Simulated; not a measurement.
# NiCl2, rutile type: relaxing cell and atoms, part 2 of 2

The start is NiCl2, rutile type, a borrowed structure type, volume estimated. Where does it settle when we relax cell and atoms, and what is it like there?

DFT, r2SCAN, collinear spin, plane waves, PAW. Relaxing cell and atoms. The steps go on from the part before.

## (7) Summary of results

This closing draws on all 2 parts.

| quantity | value |
| --- | --- |
| moves | 4 |
| energy gained | 15.7 meV/atom |
| largest move | 0.00 Å |
| space group (0.01 Å), before / after | P4_2/mnm / P4_2/mnm |
| cell | a = 5.686 Å, b = 5.686 Å, c = 3.544 Å, α = 90.00°, β = 90.00°, γ = 90.00° |
| volume | 19.10 Å³/atom (-3.9 %) |
| pressure at the end | -0.01 GPa |
| formation energy (elements from separate runs) | -1.00 eV/atom |
| gap (mesh) | 1.72 eV, indirect |
| least direct gap | 1.75 eV |
| Bader charges | Ni +1.14, Cl -0.57 e |
| net moment | 0.00 μB per cell |
| largest moment | 1.56 μB on Ni (Bader basin) |

**Reading.** The volume shrank by 3.9 %, and the atoms end where they began within the cell; the energy fell by 15.7 meV per atom. The run held to 8 symmetry operations, so a lower structure without them is not ruled out. The levels show a gap of 1.72 eV, with the least direct gap at 1.75 eV; within 0.7 eV of the edges the states project mainly on Cl p (56 %) and Ni d (43 %) below and Ni d (78 %) and Cl p (18 %) above. Ni loses most charge (+1.14 e on average) and Cl gains most (-0.57 e). Against the elements' reference phases (Ni fcc, Cl2 molecule; separate runs with the same functional) the formation energy is -1.00 eV per atom, which says nothing yet of rival compounds.

Limits of this run: one start, so the state may not be the lowest; gaps of Fe, Co and Ni magnets can come out low on these datasets.

Time and hardware: the run behind this (6 atoms in its input) needed 2.9 min (wall time) on 2 threads of Arm Neoverse V2, with a peak memory of 0.84 GiB. Launch command: `dft run input.yaml --threads 2 --pin off --max-ram 4096MiB --backend cpu --events-out ev --progress --plain --runs-dir out`. The host was shared with other jobs. The program was a development build.
